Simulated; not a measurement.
The calculation used DFT PBE, scalar-relativistic, plane waves, PAW. All cells share a 420 eV cutoff and Γ-centred k meshes spaced about 0.3 Å⁻¹ or finer (0.25 for metals, 2π included). No spin polarisation.

All energies are static (0 K, no zero-point motion).

Two forms of MgRe were relaxed alike.

A.

```yaml
crystal:
  lattice:
    - [2.80121, 0.00000, 0.00000]
    - [-1.40060, 2.42592, 0.00000]
    - [0.00000, 0.00000, 4.72681]
  atoms:
    - { symbol: Mg, position: [0.00000, 0.00000, 0.00000] }
    - { symbol: Re, position: [0.33333, 0.66667, 0.50000] }
```

B.

```yaml
crystal:
  lattice:
    - [0.00000, 3.14764, 3.14764]
    - [3.14764, 0.00000, 3.14764]
    - [3.14764, 3.14764, 0.00000]
  atoms:
    - { symbol: Mg, position: [0.75000, 0.75000, 0.75000] }
    - { symbol: Mg, position: [0.50000, 0.50000, 0.50000] }
    - { symbol: Re, position: [0.00000, 0.00000, 0.00000] }
    - { symbol: Re, position: [0.25000, 0.25000, 0.25000] }
```

Question: Which is lower in energy, and by how much?

Answer: B is lower, by 208 meV/atom. A has Mg and Re ordered on hcp sites, space group P-6m2 (No. 187), 16.1 Å³/atom and no gap on its mesh; B has the NaTl (B32) type, space group Fd-3m (No. 227), 15.6 Å³/atom and no gap. Counting all near atoms (those within 1.25 times the shortest distance at each site; a plus sign parts nearer from farther groups), A has Mg 12, Re 12 and B has Mg 8+6, Re 8+6. Even the lower one lies +0.16 eV/atom against the reference forms of the elements (uncorrected), so neither is stable at this level. Both come from trial cells of a structure search.

These runs have no spin–orbit coupling, which can matter for Re. Trial moments fell under 0.15 μB along the way in P-6m2 and Fd-3m; another start might hold them. With atoms moved at random, B came back. A had no clear such test and can be a saddle point.

Wall time of the runs, where recorded: PBE single point (2 runs, 2 to 4 atoms), 14 to 17 s each on one thread; PBE cell relaxation (2 runs, 2 to 4 atoms), 49 s to 2 min each on one thread; PBE phonon run, 4.9 min on 3 threads. They ran on Intel Xeon at 2.5 GHz (Skylake/Cascade Lake). Launch command of the longest: `dft run input.yaml --threads 3 --pin off --max-ram 7680MiB --backend cpu --events-out ev --progress --plain --runs-dir out`. The times give a sense of scale, and aren't a controlled comparison. The hosts were shared, so the times are rough. The program was a development build.
